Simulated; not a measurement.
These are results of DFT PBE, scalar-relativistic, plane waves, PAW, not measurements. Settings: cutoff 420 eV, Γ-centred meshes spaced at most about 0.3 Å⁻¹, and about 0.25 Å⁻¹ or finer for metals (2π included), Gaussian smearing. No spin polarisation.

Each guess is relaxed in cell and atoms at zero pressure, on a coarse mesh first where it starts far from rest and then on a converged one. The steps can't lower the symmetry of the start, but it can rise. Energies are static (0 K, no zero-point motion).

Two unrelaxed guesses for GaTe3O2:

A.

```xyz
6
Lattice="4.0093 0.0000 0.0000 0.0000 4.0093 0.0000 0.0000 0.0000 8.8328" Properties=species:S:1:pos:R:3 pbc="T T T"
Ga    0.0000    0.0000    0.0000
Te    0.0000    2.0046    3.3874
Te    2.0046    0.0000    5.4454
Te    2.0046    2.0046    0.0000
O     0.0000    2.0046    6.4612
O     2.0046    0.0000    2.3716
```

B.

```xyz
6
Lattice="5.2268 0.0000 0.0000 -2.6134 4.5265 0.0000 0.0000 0.0000 7.0895" Properties=species:S:1:pos:R:3 pbc="T T T"
Ga    0.0000    0.0000    0.0000
Te    2.6134    0.0000    3.5448
Te   -1.3067    2.2633    3.5448
Te    1.3067    2.2633    3.5448
O     0.0000    3.0177    0.0000
O     2.6134    1.5088    0.0000
```

Question: Where do they end, and which end is lower?

Answer: A ends lower, by 255 meV/atom. A: P-4m2 at 23.7 Å³/atom → P-4m2 at 24.7 Å³/atom; B: P6/mmm at 28.0 Å³/atom → P6/mmm at 21.7 Å³/atom. The shortest distance is 1.90 Å (Te–O) in the end of A and 2.54 Å (Te–O) in the end of B. The end of B holds Te–Te chains (shortest 2.95 Å); in the end of A the shortest Te–Te distance is 3.05 Å, near bonding range too. End of A. Conventional cell: a = 4.304 Å, c = 7.996 Å. Ga has 4 O at 2.97 Å and 4 Te at 3.04 Å; Te on a site of symmetry 2mm is surrounded by 1 O at 1.90 Å; O is surrounded by 1 Te at 1.90 Å, 2 Ga at 2.97 Å and 2 Te at 2.97 Å; 1 more site not described. End of B. Conventional cell: a = 7.148 Å, c = 2.947 Å. Ga is surrounded by 2 Ga at 2.95 Å; around Te lie 4 O at 2.54 Å and 2 Te at 2.95 Å; around O lie 6 Te at 2.54 Å and 2 O at 2.95 Å.

Ends held by symmetry can be saddle points. Neither end is the lowest form computed: that has space group R-3m (No. 166) and lies 0.41 eV/atom below the better end. Weakly bound directions are ill-defined at this level, which has no dispersion term (P-4m2), and this can change margins and order among such cells. Spin–orbit coupling, which can matter for Te, is left out. In P-4m2, P6/mmm an odd number of electrons in the primitive cell allows no gap without spin; a larger cell or a magnetic state could open one. Some types were kept out of the candidates beforehand, so the set may lack a known form.
